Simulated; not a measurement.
Level of theory: DFT PBE, scalar-relativistic, plane waves, PAW, and for the lanthanide a 4f-in-core norm-conserving potential. Each cell gets a short relaxation within its symmetry: 770 eV, a coarse mesh through Γ, smearing of 0.2 eV, at most 16 steps to 0.08 eV/Å and 0.8 GPa. No spin polarisation. Energies are free energies per atom, good to about 0.1 eV/atom between metallic cells, end volumes are rough, and groups of ends are read at 0.1 Å.

These relaxed cells of ErBe both derive from the bcc lattice, more or less distorted, and differ in how Er and Be are arranged on its sites.

Cell 1.

Space group Pm-3m (No. 221). a = 3.365 Å, b = 3.365 Å, c = 3.365 Å, α = 90.00°, β = 90.00°, γ = 90.00°
| atom | site | symmetry | x | y | z |
| --- | --- | --- | --- | --- | --- |
| Er | 1b | m-3m | 0.5000 | 0.5000 | 0.5000 |
| Be | 1a | m-3m | 0.0000 | 0.0000 | 0.0000 |

Cell 2.

Space group Fd-3m:1 (No. 227). a = 6.756 Å, b = 6.756 Å, c = 6.756 Å, α = 90.00°, β = 90.00°, γ = 90.00°
| atom | site | symmetry | x | y | z |
| --- | --- | --- | --- | --- | --- |
| Er | 8b | -43m | 0.2500 | 0.7500 | 0.2500 |
| Be | 8a | -43m | 0.5000 | 0.0000 | 0.5000 |

Question: Which ordering is lower in energy, and by how much?

Answer: Cell 1 (Pm-3m) is lower; cell 2 (Fd-3m) lies about 0.54 eV/atom higher. Cell 1, 19.1 Å³/atom: around Er lie 8 Be at 2.91 Å and 6 Er at 3.37 Å; Be has 8 Er at 2.91 Å and 6 Be at 3.37 Å. Cell 2, 19.3 Å³/atom: Er is surrounded by 4 Be at 2.93 Å, 4 Er at 2.93 Å and 6 Be at 3.38 Å; Be has 4 Be at 2.93 Å, 4 Er at 2.93 Å and 6 Er at 3.38 Å.

Cells relaxed within their symmetry can be saddle points. Other orderings may lie lower.

The lanthanide is trivalent by construction, without f bands, f moments or other valences.

Of two of the runs behind this (PBE cell relaxation; inputs of 2 to 4 atoms), the shorter took 27 s of wall time and the longer 2.7 min, on one thread of Intel Xeon at 2.5 GHz (Skylake/Cascade Lake). Launch command: `dft run input.yaml --threads 1 --pin off --max-ram 2816MiB --backend cpu --events-out ev --progress --plain --runs-dir out`. The hosts were shared, so the times are rough. The program was a development build.
